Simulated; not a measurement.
# Al3BP4: computed properties

These are results of DFT PBE, scalar-relativistic, plane waves, PAW, not measurements.

Settings: cutoff 420 eV, Γ-centred mesh 4×4×6 on the computed 16-atom cell, Gaussian smearing of 0.02 eV; no spin polarisation.

The structure is relaxed at this level of theory with its symmetry kept, and needn't be the ground state of this composition.

```
CELL_PARAMETERS angstrom
7.43129 0.00000 0.00000
0.00000 6.43303 0.00000
0.00000 0.00000 6.11944
ATOMIC_POSITIONS crystal
Al 0.50000 0.84648 0.99766
Al 0.74751 0.67278 0.49896
Al 0.25249 0.67278 0.49896
Al 0.00000 0.15352 0.49766
Al 0.24751 0.32722 0.99896
Al 0.75249 0.32722 0.99896
B 0.00000 0.82881 0.99839
B 0.50000 0.17119 0.49839
P 0.00000 0.82135 0.32782
P 0.22102 0.68077 0.88772
P 0.77898 0.68077 0.88772
P 0.50000 0.87863 0.38775
P 0.50000 0.17865 0.82782
P 0.72102 0.31923 0.38772
P 0.27898 0.31923 0.38772
P 0.00000 0.12137 0.88775
```

```json
{
 "Space group": "Pmn2_1 (No. 31)",
 "Volume per atom": "18.28 Å³",
 "Formation energy from the elements' standard states (uncorrected)": "-0.475 eV/atom",
 "Kohn–Sham band gap": "1.30 eV, indirect from Γ to Y",
 "Orbital (Löwdin) character of the top 1 eV of the valence band": "P 3p 76 %, Al 3p 17 %",
 "Orbital (Löwdin) character of the lowest 1 eV of the conduction band": "Al 3p 32 %, P 3p 15 %, P 3s 14 %, Al 3s 9 %, B 2s 8 %, unprojected 15 %",
 "Electron masses at the edge by direction of the standard setting (m_e; one valley, along these axes only; no spin-orbit coupling)": "x: 0.34; y: 0.24; z: 1.6",
 "Hole masses at the edge by direction of the standard setting (m_e; one valley, along these axes only; no spin-orbit coupling)": "x: 0.18; y: 1.1; z: 1.0",
 "Bulk modulus": "96 GPa",
 "Its pressure derivative": "4.1"
}
```

The cell was found from a proposed guess, not taken from experiment. Kohn–Sham gaps at this level usually fall short of measured ones. Löwdin shares on free-atom orbitals overweight diffuse shells in the empty bands.

Wall times with 16 atoms in the input, where recorded: PBE cell relaxation (2 runs), 47 to 83 s each; PBE single point, 3.6 min. They ran on one thread of Intel Xeon 6975P-C (Granite Rapids). Launch command: `dft run input.yaml --threads 1 --pin off --max-ram 2560MiB --backend cpu --events-out ev --progress --plain --runs-dir out`. The times give a sense of scale, and aren't a controlled comparison. The hosts were shared, and the program was a development build.
